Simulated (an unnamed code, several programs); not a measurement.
SnGe₃Te₄ as one 8-atom ordering (Pm-3m) on the rocksalt lattice, relaxed with PBE in the unnamed code (plane waves, PAW): the symmetry is Pm-3m (No. 221, cubic); a = 6.118 Å in the conventional setting, 28.63 Å³ an atom. Around Ge lie 6 Te at 3.06 Å; around Te lie 4 Ge at 3.06 Å and 2 Sn at 3.06 Å; around Sn lie 6 Te at 3.06 Å; around Te lie 6 Ge at 3.06 Å. The cell was then scaled with its shape and fractional coordinates held. These are computed values for a spin-unpolarised cell that may be hypothetical; none is a measurement.

```csv
V (Å³/atom),E (meV/atom)
26.912,17.38
27.771,4.15
28.630,0.00
30.348,13.42
```

**Question.** Pass a cubic E = c₀ + c₁u + c₂u² + c₃u³, with u = V − 28.415 Å³, through these points.

**Answer.** c₀ = 0.26, c₁ = -2.375, c₂ = 5.452, c₃ = -0.3629 (meV and Å³).

**Question.** Where is the minimum, and what bulk modulus follows?

**Answer.** dE/du = 0 at u = +0.223, so V₀ = 28.64 Å³. B = V₀ d²E/dV² = 28.64 × (2c₂ + 6c₃u) = 28.64 × 10.418 = 298 meV/Å³, and 1 meV/Å³ is 0.16022 GPa: 48 GPa. A third-order Birch-Murnaghan fit to all five points gives 28.64 Å³ and 47 GPa.

**Question.** Predict the energy and the pressure at the withheld volume, 29.489 Å³.

**Answer.** With u = +1.074: E ≈ 3.55 meV and P = −dE/dV ≈ -1.29 GPa. The run gives 3.48 meV.

Time and hardware: 3 of the runs behind this (PBE single point; inputs of 8 atoms) took 8.9 to 11 s of wall time each, on 2 threads of Arm Neoverse N1. Launch command: `dft run input.yaml --threads 2 --pin off --max-ram 3686MiB --backend cpu --events-out ev --progress --plain --runs-dir out`. The hosts were shared with other jobs. The unnamed code was a development build.
